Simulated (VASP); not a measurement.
# C₂H₂: training a force field on the fly

C₂H₂, molecule in box, 4 atoms in the cell. PBE, machine-learned force field trained on the fly; PAW potentials C, H (PBE set).

## Input

INCAR.step1:
```
PREC = Normal ; ENCUT = 400
EDIFF = 1E-5 ; LREAL = F
ALGO = Fast ; NELMIN = 4
NELM = 100 ; ISYM = 0
ISMEAR = 0 ; SIGMA = 0.05
LWAVE = F ; LCHARG = F
IBRION = 0 ; ISIF = 2
TEBEG = 300 ; POTIM = 0.7
RANDOM_SEED = 438025 0 0 ; MDALGO = 1
ANDERSEN_PROB = 0.1 ; NSW = 160
ML_LMLFF = T ; ML_MODE = train
ML_CTIFOR = 1E-6 ; ML_WTSIF = 1E-10
ML_NMDINT = 1 ; ML_ICRITERIA = 0
```

INCAR.step2:
```
PREC = Normal ; ENCUT = 400
EDIFF = 1E-5 ; LREAL = F
ALGO = Fast ; NELMIN = 4
NELM = 100 ; ISYM = 0
ISMEAR = 0 ; SIGMA = 0.05
LWAVE = F ; LCHARG = F
IBRION = 0 ; ISIF = 2
TEBEG = 180 ; POTIM = 0.7
RANDOM_SEED = 892505 0 0 ; MDALGO = 3
LANGEVIN_GAMMA = 10 10 ; NSW = 2000
TEEND = 375 ; ML_LMLFF = T
ML_MODE = train ; ML_CTIFOR = 0.02
ML_WTSIF = 1E-10 ; ML_NMDINT = 2
```

INCAR.step3:
```
PREC = Normal ; ENCUT = 400
EDIFF = 1E-5 ; LREAL = F
ALGO = Fast ; NELMIN = 4
NELM = 100 ; ISYM = 0
ISMEAR = 0 ; SIGMA = 0.05
LWAVE = F ; LCHARG = F
ML_LMLFF = T ; ML_MODE = refit
ML_WTSIF = 1E-10
```

INCAR.step4:
```
PREC = Normal ; ENCUT = 400
ISYM = 0 ; ISMEAR = 0
SIGMA = 0.05 ; LWAVE = F
LCHARG = F ; ML_LMLFF = T
ML_MODE = run ; NWRITE = 2
IBRION = -1 ; NSW = 0
```

INCAR.step5:
```
PREC = Normal ; ENCUT = 400
EDIFF = 1E-5 ; LREAL = F
ALGO = Fast ; NELMIN = 4
NELM = 100 ; ISYM = 0
ISMEAR = 0 ; SIGMA = 0.05
LWAVE = F ; LCHARG = F
```

INCAR.step6:
```
PREC = Normal ; ENCUT = 400
ISYM = 0 ; ISMEAR = 0
SIGMA = 0.05 ; LWAVE = F
LCHARG = F ; ML_LMLFF = T
ML_MODE = run ; NWRITE = 0
IBRION = 2 ; NSW = 300
EDIFFG = -2E-4 ; ISIF = 2
```

KPOINTS:
```
k-points
0
Gamma
  1 1 1
```

POSCAR.step1:
```
HC
1.0
    8.0000000000      0.0000000000      0.0000000000
    0.0000000000      9.5000000000      0.0000000000
    0.0000000000      0.0000000000      8.0000000000
C H
2 2
Direct
    0.5194375000      0.4429368400      0.5250500000
    0.4805625000      0.5570631500      0.4749500000
    0.5540250000      0.3414210500      0.5696125000
    0.4459750000      0.6585789500      0.4303875000
```

Commands (each step's output is kept before the next begins):
```
cat potpaw_PBE.64/C/POTCAR potpaw_PBE.64/H/POTCAR > POTCAR
cp INCAR.step1 INCAR
cp POSCAR.step1 POSCAR
mpirun -np 4 vasp_gam > vasp.out
cp ML_ABN ../ML_AB
cp CONTCAR POSCAR
cp ../ML_AB ML_AB
cp INCAR.step2 INCAR
mpirun -np 4 vasp_gam > vasp.out
cp ML_ABN ../ML_AB
cp CONTCAR POSCAR
cp ../ML_AB ML_AB
cp INCAR.step3 INCAR
mpirun -np 4 vasp_gam > vasp.out
cp ML_FFN ../ML_FF
cp ../ML_FF ML_FF
rm ML_AB
cp INCAR.step4 INCAR
mpirun -np 4 vasp_gam > vasp.out
cp INCAR.step5 INCAR
mpirun -np 4 vasp_gam > vasp.out
cp INCAR.step6 INCAR
mpirun -np 4 vasp_gam > vasp.out
cp CONTCAR ../POSCAR.min
cp CONTCAR POSCAR
cp INCAR.step5 INCAR
mpirun -np 4 vasp_gam > vasp.out
cp INCAR.step4 INCAR
mpirun -np 4 vasp_gam > vasp.out
```

## Result

- Force error of the fit (eV/Å): 0.004
- Energy error of the fit (eV/atom): 0.0000

The training runs are MD at 180 to 375 K, 1.5 ps in all.

Between the last frame of the training run and the structure relaxed on the force field, the force field gives 0.243 eV and DFT 0.243 eV.

ML_LOGFILE.step1:
```
# STATUS This line describes the overall status of each step.
# STATUS
# STATUS nstep ..... MD time step or input structure counter
# STATUS state ..... One-word description of step action
# STATUS             - "accurate"  (1) : Errors are low, force field is used
# STATUS             - "threshold" (2) : Errors exceeded threshold, structure is sampled from ab initio
# STATUS             - "learning"  (3) : Stored configurations are used for training force field
# STATUS             - "critical"  (4) : Errors are high, ab initio sampling and learning is enforced
# STATUS             - "predict"   (5) : Force field is used in prediction mode only, no error checking
# STATUS             - "predfast"  (6) : Prediction mode only, no error checking, no error estimates
# STATUS             - "interval"  (7) : Errors exceeded threshold, but too close to last sampling (ML_NMDINT)
# STATUS is ........ Integer representation of above one-word description (integer in parenthesis)
# STATUS doabin .... Perform ab initio calculation (T/F)
# STATUS iff ....... Force field available (T/F, False after startup hints to possible convergence problems)
[... 34 lines left out ...]
BEEF                  157   4.34739202E-06   2.84905904E-03   1.30252327E-03   1.00000000E-06   3.69551383E-02   1.86704896E-02
BEEF                  158   4.45950011E-06   2.41300054E-03   1.19058512E-03   1.00000000E-06   3.79286161E-02   1.88700237E-02
BEEF                  159   5.55309859E-06   2.62538105E-03   1.34937303E-03   1.00000000E-06   3.90772480E-02   1.90649072E-02
BEEF                  160   6.48066578E-06   3.01419437E-03   1.60752522E-03   1.00000000E-06   3.99245412E-02   1.92566432E-02
ERR                   157   9.70124427E-05   1.56363276E-02   7.90013899E-01
ERR                   158   9.59456260E-05   1.56000979E-02   8.02841571E-01
ERR                   159   9.65447198E-05   1.55979882E-02   8.03029727E-01
ERR                   160   9.09064108E-05   1.51200579E-02   8.20459357E-01
```

ML_LOGFILE.step2:
```
# STATUS This line describes the overall status of each step.
# STATUS
# STATUS nstep ..... MD time step or input structure counter
# STATUS state ..... One-word description of step action
# STATUS             - "accurate"  (1) : Errors are low, force field is used
# STATUS             - "threshold" (2) : Errors exceeded threshold, structure is sampled from ab initio
# STATUS             - "learning"  (3) : Stored configurations are used for training force field
# STATUS             - "critical"  (4) : Errors are high, ab initio sampling and learning is enforced
# STATUS             - "predict"   (5) : Force field is used in prediction mode only, no error checking
# STATUS             - "predfast"  (6) : Prediction mode only, no error checking, no error estimates
# STATUS             - "interval"  (7) : Errors exceeded threshold, but too close to last sampling (ML_NMDINT)
# STATUS is ........ Integer representation of above one-word description (integer in parenthesis)
# STATUS doabin .... Perform ab initio calculation (T/F)
# STATUS iff ....... Force field available (T/F, False after startup hints to possible convergence problems)
[... 32 lines left out ...]
SPRSC                1924       168       168 C         39        37 H         44        42
BEEF                 1997   1.56578052E-04   1.16870633E-02   6.01921323E-03   2.00000000E-02   7.24455554E-02   4.05380920E-02
BEEF                 1998   1.57690054E-04   1.16895940E-02   6.05654166E-03   2.00000000E-02   7.19836164E-02   4.08780501E-02
BEEF                 1999   1.55358678E-04   1.07068802E-02   5.71264065E-03   2.00000000E-02   6.83666099E-02   3.93679223E-02
BEEF                 2000   1.50844479E-04   9.49339430E-03   5.27411576E-03   2.00000000E-02   6.37675059E-02   3.71491822E-02
ERR                     0   9.10075581E-05   1.51230259E-02   8.18759508E-01
ERR                  1294   8.69060444E-05   1.42369261E-02   7.96250275E-01
ERR                  1924   1.07341252E-04   1.58207628E-02   7.85649801E-01
```

ML_LOGFILE.step3:
```
# STATUS This line describes the overall status of each step.
# STATUS
# STATUS nstep ..... MD time step or input structure counter
# STATUS state ..... One-word description of step action
# STATUS             - "accurate"  (1) : Errors are low, force field is used
# STATUS             - "threshold" (2) : Errors exceeded threshold, structure is sampled from ab initio
# STATUS             - "learning"  (3) : Stored configurations are used for training force field
# STATUS             - "critical"  (4) : Errors are high, ab initio sampling and learning is enforced
# STATUS             - "predict"   (5) : Force field is used in prediction mode only, no error checking
# STATUS             - "predfast"  (6) : Prediction mode only, no error checking, no error estimates
# STATUS             - "interval"  (7) : Errors exceeded threshold, but too close to last sampling (ML_NMDINT)
# STATUS is ........ Integer representation of above one-word description (integer in parenthesis)
# STATUS doabin .... Perform ab initio calculation (T/F)
# STATUS iff ....... Force field available (T/F, False after startup hints to possible convergence problems)
[... 19 lines left out ...]
# BEEF bee_max_stress ... Bayesian error estimate of stresses (max) (kB)
# BEEF bee_ave_stress ... Bayesian error estimate of stresses (average) (kB)
# BEEF              nstep       bee_energy    bee_max_force    bee_ave_force        threshold   bee_max_stress   bee_ave_stress
# BEEF                  2                3                4                5                6                7                8
# SPRSC This line shows the results of sparsification regarding the number
# SPRSC of reference structures and local reference configurations.
# SPRSC
STATUS                  0  learning  3      T      F         0         0
STATUS                  1  accurate  1      F      T         1         1
SPRSC                   0       168       168 C         37        37 H         42        42
ERR                     0   3.31834965E-05   4.27808733E-03   7.76624984E-01
```

Limits: the nuclei move classically.

VASP 6.6.1 took 220 s on 4 cores (Intel Xeon Platinum 8488C (Sapphire Rapids)), a shared host.
